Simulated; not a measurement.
# EuO in the NiAs-type structure

Computed with an electronic-structure code (plane waves, PAW, 420 eV cutoff): PBE+U (U_eff = 6 eV on Eu 4f), scalar-relativistic, collinear spin, 6×6×4 k-mesh, Gaussian smearing of 0.05 eV. The datasets are the program's generated set soft_2.

```
CELL_PARAMETERS angstrom
3.58496 0.00000 0.00000
-1.79248 3.10467 0.00000
0.00000 0.00000 6.32102
ATOMIC_POSITIONS crystal
Eu 0.00000 0.00000 0.00000
Eu 0.00000 0.00000 0.50000
O 0.33333 0.66667 0.25000
O 0.66667 0.33333 0.75000
```

This is a trial structure; measured cells of the compound in the Crystallography Open Database are in space group Fm-3m (rock salt).

Starting moments: Eu 7.5 μB on each such atom, all parallel.

The open shells were started in several ways at this geometry:
- carried from the relaxation
- from atoms, symmetry kept, no search for lower states
- from atoms, default search
- from atoms, wider search

(1) Do they end in different states?

Answer:

(1) No. All 4 end within 0.5 meV/atom, with a gap of 0.76 eV, spin moments Eu 6.78; O -0.07 μB and occupations Eu1 up: 0.99 0.99 0.99 0.99 1.00 1.00 1.00; Eu1 down: 0.00 0.00 0.00 0.00 0.00 0.00 0.00; Eu2 up: 0.99 0.99 0.99 0.99 1.00 1.00 1.00; Eu2 down: 0.00 0.00 0.00 0.00 0.00 0.00 0.00.

Spin–orbit coupling, which matters for such heavy elements, is left out. Site moments are of spin, integrated over atomic spheres. The k-mesh is coarse, so small energy differences aren't converged.

Time and hardware: 5 of the runs behind this (inputs of 4 atoms) took 3.3 to 39 s of wall time each (median 10 s), on 2 threads of Arm Neoverse V2. Launch command: `dft run input.yaml --threads 2 --pin off --max-ram 2662MiB --backend cpu --events-out ev --progress --plain --runs-dir out`. The hosts were shared, so the times are rough. The program was a development build.
